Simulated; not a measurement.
All numbers below come from DFT PBE, scalar-relativistic, plane waves, PAW. All cells share a 420 eV cutoff and Γ-centred k meshes spaced about 0.3 Å⁻¹ or finer (0.25 for metals, 2π included). No spin polarisation in the final relaxations.

Temperature and zero-point effects are left out. All come from trial cells, and lower structures may exist.

Problem. These unrelaxed guesses for Zr4B2S are each relaxed within their symmetry. Order them by the energy at which they end, lowest first.
1.

```xyz
7
Lattice="3.9456 0.0000 0.0000 0.6505 4.9892 0.0000 0.3311 0.7341 5.6660" Properties=species:S:1:pos:R:3 pbc="T T T"
Zr    1.6144    1.7868    4.1275
Zr    4.0163    4.4103    4.0713
Zr    3.3128    3.9365    1.5385
Zr    0.9109    1.3130    1.5947
B     0.4908    2.8617    2.8330
B     2.1383    0.3671    2.8330
S     0.0000    0.0000    0.0000
```

2.

```xyz
7
Lattice="2.2713 1.3113 7.2179 -2.2713 1.3113 7.2179 0.0000 -2.6227 7.2179" Properties=species:S:1:pos:R:3 pbc="T T T"
Zr    0.0000    0.0000   19.3303
Zr    0.0000    0.0000   15.3279
Zr    0.0000    0.0000    6.3260
Zr    0.0000    0.0000    2.3235
B     0.0000    0.0000    8.9098
B     0.0000    0.0000   12.7440
S     0.0000    0.0000   10.8269
```

3.

```xyz
7
Lattice="5.1434 0.0000 0.0000 0.0000 2.9960 0.0000 -1.4615 0.0000 6.8118" Properties=species:S:1:pos:R:3 pbc="T T T"
Zr    1.7392    0.0000    1.2976
Zr    4.2960    1.4980    1.1219
Zr    1.9806    0.0000    5.6954
Zr   -0.5994    1.4980    5.5150
B     0.1473    0.0000    0.0154
B     0.9814    1.4980    6.8000
S     2.6297    1.4980    3.4641
```

Solution. 1 (ends in P2/m, 0 meV/atom), 2 (ends in R-3m, 72 meV/atom), 3 (ends in Pm, 102 meV/atom).

With atoms moved at random, P2/m came back. Without a clear test, and held by symmetry: R-3m and Pm. Some types were kept out of the candidates beforehand, so the set may lack a known form.

Timing: 6 of the runs behind this (PBE cell relaxation; inputs of 7 atoms) took 1.8 to 22 min of wall time each (median 6.5 min), on one thread of Intel Xeon at 2.5 GHz (Skylake/Cascade Lake). Launch command: `dft run input.yaml --threads 1 --pin off --max-ram 2560MiB --backend cpu --events-out ev --progress --plain --runs-dir out`. The hosts were shared, and the program was a development build.
